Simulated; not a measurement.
Formation energy of Cu$_{3}$Pd

```yaml
crystal:
  lattice:
    - [3.71987, 0.00000, 0.00000]
    - [0.00000, 3.71987, 0.00000]
    - [0.00000, 0.00000, 3.71985]
  atoms:
    - { symbol: Cu, position: [0.00000, 0.50000, 0.50000] }
    - { symbol: Cu, position: [0.50000, 0.00000, 0.50000] }
    - { symbol: Cu, position: [0.50000, 0.50000, 0.00000] }
    - { symbol: Pd, position: [0.00000, 0.00000, 0.00000] }
```

The cell comes from a relaxation on PAW files under the same functional, begun from a database entry that needn't be the ground state.

All numbers are PBE results (scalar-relativistic) from the program, with a Γ-centred 10×10×10 k mesh, Fermi–Dirac smearing of 0.05 eV, no spin polarisation. Methods: LAPW: all electrons, basis error target 0.5 meV/atom; PAW: frozen-core files, cutoff 420 eV.

The elements are taken as Cu fcc, Pd fcc, each relaxed on PAW files under the same functional and computed by the same method as the compound; zero-point and thermal terms are left out.

(1) What is the formation energy by LAPW, and how far do the other methods lie from it?

(2) Give the LAPW value for one formula unit in kJ/mol.

Answers

(1) -0.100 eV/atom; PAW +0.1 meV/atom. The compound is bound against these elements; other compounds of the system weren't compared.

(2) -0.100 eV/atom × 4 atoms × 96.485 kJ/(mol·eV) = -38.6 kJ/mol, at zero temperature and without zero-point motion.

Cost: of two timed runs behind this (inputs of 4 atoms), the shorter took 10 s of wall time and the longer 2.3 min, on one thread of Intel Xeon Platinum 8488C (Sapphire Rapids). Launch command: `dft run input.yaml --threads 1 --pin off --max-ram 3072MiB --backend cpu --events-out ev --progress --plain --runs-dir out`. The hosts were shared with other jobs. The program was a development build.
